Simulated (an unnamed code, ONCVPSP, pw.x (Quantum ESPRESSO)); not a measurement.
## tantalum (Ta): does the ONCV potential hold in the solid?

Ta (Z = 73), optimised norm-conserving Vanderbilt (ONCV), made with ONCVPSP 4.0.1.1 (patched build) (PBE, scalar-relativistic). Core [Kr] 4d10 4f14, reference 5s2 5p6 5d3 6s2. Waves: 5s+6s: rc 1.70 bohr, ncon 4, nbas 8, qcut 4.6 1/bohr, 2 projectors; 5p: rc 1.75 bohr, ncon 3, nbas 8, qcut 5.7 1/bohr, 2 projectors, debl 0.6 Ha; 5d: rc 3.05 bohr, ncon 4, nbas 9, qcut 4.1 1/bohr, 2 projectors, debl 0.9 Ha; f scattering state at 0.45 Ha: rc 2.30 bohr, ncon 4, nbas 7, qcut 3 1/bohr, 1 projector. Local part: polynomial inside 1.70 bohr (lpopt 5, dvloc0 0 Ha). Core correction: polynomial model core, fcfact 0.45.

In the p channel the program set the typed energies aside and used -1.448, 0.250 Ha.

Crystal test: sc Ta in pw.x 7.5, no spin, 12³ k-points, Fermi–Dirac smearing 0.01 Ry, cutoffs 140/560 Ry. The reference is all-electron LAPW (unnamed code) with the same functional, mesh and smearing; V0 and B0 come from Birch–Murnaghan fits to the pressures at five volumes. Errors are pseudo minus all-electron; Δ is the rms difference of the E(V) curves that follow from these fits, minima aligned, over ±6 % about the mean V0. Mesh and smearing are coarse, so the numbers serve the comparison and aren't converged zero-temperature values; the lattice is a test structure that the element need not adopt.

All-electron: a0 = 2.742 Å (V0 = 20.63 Å³/atom), B0 = 143.1 GPa.

How far does the potential miss the all-electron equation of state?

mean pressure error (GPa): -1.91; a0 (Å): 2.731; a0 error (%): -0.43; B0 error (%): -1.3; Δ (meV/atom): 8.3. The largest radius (3.05 bohr) exceeds half the bond length (2.58 bohr), so the spheres overlap, which is one possible source of error among others.

| V (Å³/atom) | P all-electron (GPa) | P pseudo (GPa) |
| --- | --- | --- |
| 19.357 | 10.29 | 7.88 |
| 19.867 | 5.78 | 3.65 |
| 20.376 | 1.79 | -0.09 |
| 20.885 | -1.75 | -3.41 |
| 21.395 | -4.87 | -6.35 |

At the middle volume, how do free energy and pressure move when the wave cutoff is lowered (ecutrho kept at four times it)?

```
cutoff (Ry)  shift of F (meV/atom)  shift of P (GPa)
         63                  +57.8             -0.52
         84                  +36.8             +0.01
        112                  +13.7             -0.55
```

The run at the middle volume (84 k-points, 8 iterations) took about 98 s on one core of a shared host (Neoverse-N1, 64 threads, 124 GiB, load 57).
